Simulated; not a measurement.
**14N nuclear quadrupole resonance in Si₃N₄**

Cell: a structure deposited in the COD whose atoms were relaxed with PBE, the cell held.

Space group P31c (No. 159); a = 7.7660, c = 5.6297 Å, γ = 120.00°.

| site | Wyckoff | site symmetry | x | y | z |
| --- | --- | --- | --- | --- | --- |
| Si1 | 6c | 1 | 0.0824 | 0.5118 | 0.6789 |
| Si7 | 6c | 1 | 0.2536 | 0.1677 | 0.4719 |
| N13 | 2a | 3.. | 0.0000 | 0.0000 | 0.4731 |
| N15 | 2b | 3.. | 0.3333 | 0.6667 | 0.6208 |
| N17 | 6c | 1 | 0.6559 | 0.6101 | 0.4519 |
| N23 | 6c | 1 | 0.3162 | 0.3187 | 0.7188 |

One atom of each set is listed.

Level of theory: DFT, r2SCAN, plane waves and PAW, scalar-relativistic, 500 eV cutoff, Γ-centred 4×4×5 k-points, Fermi–Dirac smearing 0.02 eV.

14N: I = 1, Q = 20.44 mb (year-2017 value). Static lattice, zero field.

(1) Predict the zero-field 14N lines of each site.

## Answers

(1) For I = 1 the lines are ν± = (3/4)|C_Q|(1 ± η/3) and ν₀ = |C_Q|η/2.

| site | atoms | V_zz (10²¹ V/m²) | C_Q (MHz) | η | line frequencies (MHz) |
| --- | --- | --- | --- | --- | --- |
| N13 | 2 | -5.64 | -2.79 | 0.00 | 2.09 |
| N15 | 2 | -3.77 | -1.86 | 0.00 | 1.40 |
| N17 | 6 | -4.55 | -2.25 | 0.13 | 0.143, 1.61, 1.76 |
| N23 | 6 | -4.44 | -2.20 | 0.11 | 0.126, 1.58, 1.71 |

An axis of threefold or higher order runs through N13 and N15, so V_zz lies along it and η is zero. At N17 and N23 V_zz stands upright on the plane through its three neighbours (within 4°) in each case.

The run behind this (28 atoms in its input) needed 2.4 min of wall time on one thread of Arm Neoverse V1. The command was `dft run input.yaml --threads 1 --pin off --max-ram 2560MiB --backend cpu --events-out ev --progress --plain --runs-dir out`. The host was shared with other jobs. The program was a development build.
